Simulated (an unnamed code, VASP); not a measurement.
# H8Os3 in VASP and in the unnamed code

```
H Os
1.0
     4.47930    0.00000    0.00000
     0.00000    4.47930    0.00000
     0.00000    0.00000    4.47930
H Os
8 3
Direct
  0.21172 0.00000 0.00000
  0.78828 0.00000 0.00000
  0.00000 0.21172 0.00000
  0.00000 0.78828 0.00000
  0.00000 0.00000 0.21172
  0.00000 0.00000 0.78828
  0.00000 0.00000 0.00000
  0.50000 0.50000 0.50000
  0.50000 0.00000 0.00000
  0.00000 0.50000 0.00000
  0.00000 0.00000 0.50000
```

Alike in both runs: task relaxation of cell and atoms; functional PBE; k mesh 4 × 4 × 4; occupations gaussian, width 0.1 eV; no spin polarisation.

```csv
,VASP,unnamed code
version,VASP 6.6.1,unnamed code
potentials or method,"VASP PAW PBE potentials, release 64 (H, Os)","scalar-relativistic, plane waves, PAW"
plane-wave cutoff (eV),600,420
valence electrons in the cell,32,56
```

|  | VASP | unnamed code | unnamed code less VASP |
| --- | --- | --- | --- |
| gap on the k mesh at the Fermi level, each at its own relaxed structure (eV) | none | none | - |
| relaxed volume (Å³/atom) | 13.03 | 13.04 | +0.017 |
| relaxed cell length with the largest relative difference (Å) | 5.233 | 5.235 | +0.0023 |
| energy change over the relaxation (meV/atom) | -742 | -687 | +55.5 |

A gap of «none» marks a metal or a gap that the smearing closes. The two sets of potentials don't hold the same shells in valence.

Caveats: the volume moved by over 15 % (VASP). The runs have no spin-orbit coupling, so splittings on Os are missing.

Run times:

|  | VASP | unnamed code |
| --- | --- | --- |
| wall time | not given | 21 s |
| run on | 1 core | 1 thread |
| processor | AMD EPYC 9R14 (Zen 4) | Arm Neoverse V2 |
| launch command | `mpirun -np 1 vasp_std > vasp.out` | `dft run input.yaml --threads 1 --pin off --max-ram 2048MiB --backend cpu --events-out ev --progress --plain --runs-dir out` |

Each run was timed once on a shared host, so it is rough. The unnamed code's time covers its whole relaxation, of 10 steps. The unnamed code was a development build. These times show the scale of the cost.
